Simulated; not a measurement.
# A series in volume ratio on YPb3

All results are calculated. Plane-wave density functional theory, PAW datasets, Gaussian smearing 0.05 eV: equation of state, the given cell scaled in volume with shape and atoms relaxed at each volume.

The cell before it is scaled or strained (space group Pm-3m, No. 221):
```
CELL_PARAMETERS angstrom
4.89860 0.00000 0.00000
0.00000 4.89860 0.00000
0.00000 0.00000 4.89860
ATOMIC_POSITIONS crystal
Y 0.00000 0.00000 0.00000
Pb 0.00000 0.50000 0.50000
Pb 0.50000 0.50000 0.00000
Pb 0.50000 0.00000 0.50000
```

Settings of every row: paw set soft_2; functional PBE; spin treatment none; moment partition spheres; spin axis none; wave cutoff 420 eV; k mesh 8x8x8; symmetry use detected.

Atom hubbard u: 0 on all atoms.

Limits: no spin-orbit coupling, which can matter with elements this heavy.

| row | volume ratio | V (Å³/atom) | pressure (GPa) | energy above given cell (meV per atom) |
| --- | --- | --- | --- | --- |
| 1 | 0.945 | 27.771 | 3.169 | 15.22 |
| 2 | 0.96 | 28.212 | ? | ? |
| 3 | 0.98 | 28.8 | 1.042 | 1.87 |
| 4 | 1 | 29.388 | -0.002 | 0 |
| 5 | 1.02 | 29.975 | -0.936 | 1.76 |
| 6 | 1.04 | 30.563 | -1.769 | 6.76 |
| 7 | 1.07 | 31.445 | -2.849 | 19.57 |
| 8 | 1.1 | 32.326 | -3.759 | 37.81 |

Question: what pressure and energy above given cell should row 2 give?

Worked fit of pressure. Take u = (V_r/V)^(2/3) − 1 with V_r = 29.975 Å³ an atom, which is twice the finite (Eulerian) strain; such expansions in the strain, on which the Birch-Murnaghan equation of state is built, carry the rest volume and the bulk modulus. The shown rows have u = 0.05223, 0.02702, 0.01327, 0, -0.01287, -0.03141, -0.04909. Least squares give pressure = −0.9343 + 67.425 × u + 207.33 × u² + 115.3 × u³ GPa; a parabola predicts inner rows, each left out in turn, worse (root mean square 0.0045 against 0.0025 GPa). The rows lie off it by 0.000, 0.001, 0.001, -0.002, -0.001, 0.002, -0.001. The pressure vanishes at u = 0.0133, or V = 29.39 Å³ an atom, and there the bulk modulus with shape and atoms relaxed is B = −V dP/dV = (2/3)(1 + u) dP/du = 49.3 GPa. The withheld row has u = 0.04124, so the fit gives −0.9343 + 67.425 × (0.04124) + 207.33 × (0.04124)² + 115.3 × (0.04124)³ = 2.207 GPa.

The calculation gave 2.207 GPa. The fit meets it to the printed digit.

Worked fit of energy above given cell. Take u = (V_r/V)^(2/3) − 1 with V_r = 29.975 Å³ an atom, which is twice the finite (Eulerian) strain; such expansions in the strain, on which the Birch-Murnaghan equation of state is built, carry the rest volume and the bulk modulus. The shown rows have u = 0.05223, 0.02702, 0.01327, 0, -0.01287, -0.03141, -0.04909. Least squares give energy above given cell = 1.764 − 263.18 × u + 9779.2 × u² + 3695 × u³ meV per atom; a parabola predicts inner rows, each left out in turn, worse (root mean square 0.13 against 0.008 meV per atom). The rows lie off it by 0.00, 0.00, 0.00, 0.00, 0.00, 0.01, 0.00. Its lowest point lies at u = 0.0134, or V = 29.38 Å³ an atom, and the curvature there gives the bulk modulus with shape and atoms relaxed, B = (4/9)(1 + u)² E″(u)/V = 49.4 GPa. The withheld row has u = 0.04124, so the fit gives 1.764 − 263.18 × (0.04124) + 9779.2 × (0.04124)² + 3695 × (0.04124)³ = 7.80 meV per atom.

The calculation gave 7.81 meV per atom. The fit lies 0.01 meV per atom (0.026 % of the column's range) below it, one unit of the last digit.

Timing: 8 of the runs behind this (PBE single point; inputs of 4 atoms) needed 3.8 to 29 s of wall time each (median 4 s), on 2 threads of Arm Neoverse V2. Launch command: `dft run input.yaml --threads 2 --pin off --max-ram 2662MiB --backend cpu --events-out ev --progress --plain --runs-dir out`. The hosts were shared, and the program was a development build.
